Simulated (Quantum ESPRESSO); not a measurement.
CuO:

```
Cu O
1.0
     2.55255    0.00000    0.00000
     0.00000    2.55255    0.00000
     0.00000    0.00000    2.55255
Cu O
1 1
Direct
  0.00000 0.00000 0.00000
  0.50000 0.50000 0.50000
```

Measurements of this composition are mostly on another form, of space group No. 15.

Base run:

```yaml
Program: Quantum ESPRESSO 7.5
Functional: PBEsol
Potentials_or_basis: SSSP 1.3 efficiency PBE
Cutoff: 748 eV
Density_cutoff: 5987 eV
k_mesh: 10 × 10 × 10
Occupations: fermi-dirac, width 0.05 eV
Spin: no spin polarisation
```

Its results: band gap on the k mesh none (metal or under the smearing width); pressure 9.4 GPa.

**Question.** After a change of settings the same cell gave: band gap on the k mesh none (metal or under the smearing width); pressure 12.9 GPa. Which change was it?
A. hubbard terms from none to Cu d U = 1 eV
B. functional from PBEsol to PBE; hubbard projectors from ortho-atomic to none
C. hubbard terms from none to Cu d U = 4 eV

**Answer.** C.

Caveats: the potentials were made for another functional, which shifts forces and pressure; an odd number of electrons without spin polarisation forces a metal; a magnetic or distorted state may lie lower; the run has no spin polarisation; semilocal functionals often make such compounds metallic where correlation or magnetic order opens a gap, which also shifts bond lengths (some runs); U without spin polarisation on a metal has little footing (some runs).

Not every run made on this cell is shown here.

Wall times with 2 atoms in the input: PBE single point, 10 s on one thread of Arm Neoverse V2; PBEsol single point, 23 s on one thread of AMD EPYC 7571; PBEsol+U single point (7 runs), 28 to 34 s each on one thread of AMD EPYC 7571. Launch command: `OMP_NUM_THREADS=1 pw.x -in pw.in > pw.out`. Each time covers all that its run computed. The hosts were shared, so the times are rough.
